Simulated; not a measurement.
Method: DFT PBE, scalar-relativistic, plane waves, PAW. All cells share a 420 eV cutoff and Γ-centred k meshes spaced at most about 0.3 Å⁻¹ (about 0.25 or finer for metals, 2π included). No spin polarisation.

Each guess is relaxed in cell and atoms at zero pressure, on a coarse mesh first where it starts far from rest and then on a converged one. The steps can't lower the symmetry of the start, but it can rise. Energies are static (0 K, no zero-point motion).

Two unrelaxed guesses for Be2CdTe3:

A.

```
Be Cd Te
1.0
     2.91686    1.68405    4.67635
    -2.91686    1.68405    4.67635
     0.00000   -3.36810    4.67635
Be Cd Te
2 1 3
Direct
  0.37678 0.37678 0.37678
  0.62322 0.62322 0.62322
  0.00000 0.00000 0.00000
  0.50000 0.00000 0.00000
  0.00000 0.00000 0.50000
  0.00000 0.50000 0.00000
```

B.

```
Be Cd Te
1.0
     6.75949    0.00000    0.00000
    -3.37975    5.85389    0.00000
     0.00000    0.00000    3.55585
Be Cd Te
2 1 3
Cartesian
  0.0000 3.9026 1.7779
  3.3798 1.9513 1.7779
  0.0000 0.0000 1.7779
  1.6899 2.9269 0.0000
  3.3797 0.0000 0.0000
  -1.6899 2.9269 0.0000
```

Question: Which guess leads to the lower structure, and by how much?

Answer: B ends lower, by 244 meV/atom. A: R-3m at 23.0 Å³/atom → R-3m at 29.0 Å³/atom; B: P6/mmm at 23.5 Å³/atom → P6/mmm at 25.4 Å³/atom. Counting Te atoms around Be and Cd (those within 1.25 times the shortest such distance or 1.15 times the sum of covalent radii, 1.27 where that leaves under three; the shortest distance is added where it exceeds 1.18 times the sum of covalent radii), the end of A has Be 3 from 3.0 Å, Cd 6 and the end of B has Be 6, Cd 12 from 4.0 Å. End of A. Conventional cell: a = 9.164 Å, c = 7.187 Å. Be has 1 Be at 2.08 Å, 1 Cd at 2.55 Å and 3 Te at 2.97 Å; around Cd lie 2 Be at 2.55 Å and 6 Te at 2.90 Å; Te has 2 Cd at 2.90 Å, 2 Be at 2.97 Å and 4 Te at 3.57 Å. End of B. Conventional cell: a = 7.362 Å, c = 3.248 Å. Be is surrounded by 6 Te at 2.67 Å and 2 Be at 3.25 Å; around Cd lie 2 Cd at 3.25 Å; around Te lie 4 Be at 2.67 Å.

Ends held by symmetry can be saddle points. Neither end is the lowest form computed: that has Be and Cd ordered on wurtzite sites, space group Cmc2_1 (No. 36) and lies 0.75 eV/atom below the better end. Even the lowest of the cells shown lies +0.38 eV/atom against the elements. These runs have no spin–orbit coupling, which can matter for Te. Some candidate types were left out of the draw beforehand, so a known form may be missing.
